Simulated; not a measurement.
# What a trial cell of ReAu₃ relaxes into

All numbers below come from DFT PBE, scalar-relativistic, plane waves, PAW. Cutoff 420 eV, Γ-centred k mesh, Gaussian smearing, no spin polarisation in the final step.

The start puts ReAu₃ on the A15 structure type (Pm-3n, No. 223), with Re in place of Si, Au in place of Cr, at a guessed volume.

```
Re Au
1.0
     5.24480    0.00000    0.00000
     0.00000    5.24480    0.00000
     0.00000    0.00000    5.24480
Re Au
2 6
Direct
  0.00000 0.00000 0.00000
  0.50000 0.50000 0.50000
  0.00000 0.50000 0.25000
  0.00000 0.50000 0.75000
  0.25000 0.00000 0.50000
  0.75000 0.00000 0.50000
  0.50000 0.75000 0.00000
  0.50000 0.25000 0.00000
```

Cell and atoms relax at zero pressure; the relaxation can't lower the symmetry of the start. After a coarse first stage the cell is made exact in the group found at 0.06 Å.

Energies over the elements count from the elements' standard structures at the same level, with no empirical corrections.

(1) Describe the relaxed structure.

(2) What are its volume, energy, density and gap?

Answers

(1) It keeps Pm-3n (No. 223). The result has the A15 structure. Conventional cell: a = 5.198 Å. Re has 12 Au at 2.91 Å; Au is coordinated by 2 Au at 2.60 Å, 4 Re at 2.91 Å and 8 Au at 3.18 Å.

Space group Pm-3n (No. 223). a = 5.198 Å, b = 5.198 Å, c = 5.198 Å, α = 90.00°, β = 90.00°, γ = 90.00°
```tsv
atom	site	symmetry	x	y	z
Re	2a	m-3.	0.0000	0.0000	0.0000
Au	6c	-4m.2	0.0000	0.5000	0.2500
```

(2) The volume per atom is 17.56 Å³, the density is 18.37 g/cm³ and the energy over the elements is 0.87 eV/atom. The gap on the 8×8×8 mesh is 0 eV (a metal).

The final run used a 8×8×8 mesh on its 8-atom cell and 0.10 eV smearing. For metals, differences of a few meV/atom aren't resolved. Spin–orbit coupling is left out. A structure relaxed within its symmetry needn't be a true minimum. The steps took about 2.9 core-minutes in all.